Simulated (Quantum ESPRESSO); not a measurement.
Runs of Quantum ESPRESSO 7.5 on Ni2C. The cell holds a slab with vacuum, 6 atoms: a = 2.492 Å, b = 2.492 Å, c = 22.902 Å, α = 90.00°, β = 90.00°, γ = 120.00°. The cell was built by a generator and needn't be a form met in nature.

```csv
level,potentials or basis,cutoff (eV),form of the LDA correlation,gap on the mesh (eV),moment (μB),largest force (eV/Å)
optB86b-vdW,SSSP 1.3 efficiency PBE,748,-,none,(a),0.40
LDA,PseudoDojo 0.4.1 SR LDA standard,1333,PW92,none,(c),0.78
vdW-DF-cx,SSSP 1.3 efficiency PBE,748,-,none,2.95,0.50
PBE,SSSP 1.3 efficiency PBE,748,-,none,2.98,0.21
PBE+D3(BJ),SSSP 1.3 efficiency PBE,748,-,none,2.98,(b)
```

Alike in all rows: task single point; spin collinear, ferromagnetic start; cell as given; k mesh 10 × 10 × 1; smearing cold 0.15 eV.

Estimate the missing entries.

(a) 2.91; (b) 0.28; (c) 2.70.

Caveats: the potentials were made for another functional, which shifts forces and pressure (some runs).

A gap of «none» marks a metal or a gap under the smearing width.

Timing: 5 timed runs behind this (inputs of 6 atoms) took 7.6 to 30 min of wall time each (median 10 min), on one thread of AMD EPYC 7571 or Intel Xeon 6975P-C (Granite Rapids). Among them: LDA single point, 7.6 min; PBE single point, 30 min. This isn't a like-for-like benchmark. The hosts were shared with other jobs.
